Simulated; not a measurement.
**Equation of state of zinc, omega (AlB2-type)**

These are results of DFT, PBEsol, plane waves (420 eV) with PAW, scalar-relativistic, not measurements. The PAW files were generated under PBE, with cores re-solved for the functional.

The cell is scaled uniformly from the relaxed one, with fractional coordinates and shape fixed. Energies are extrapolated to zero smearing, pressures are those at the given smearing. Magnetic state: spin not included.

| V (Å³/atom) | E − E₀ (meV/atom) | P (GPa) |
| --- | --- | --- |
| 12.769 | 67.1 | 14.39 |
| 13.350 | 26.7 | 8.32 |
| 13.930 | 5.8 | 3.60 |
| 14.511 | 0.0 | -0.07 |
| 15.091 | 5.9 | -2.92 |
| 15.671 | 20.9 | -5.11 |
| 16.252 | 42.8 | -6.79 |

(1) Fit a third-order Birch-Murnaghan equation.

Answers

(1) V₀ = 14.48 Å³/atom, B₀ = 81 GPa, B₀′ = 5.4.

Run times: 7 timed runs behind this (PBEsol equation of state) needed 3.4 to 6.2 s of wall time each (median 3.9 s), on 2 threads of Intel Xeon Platinum 8259CL (Skylake/Cascade Lake). Shared hosts; development build.
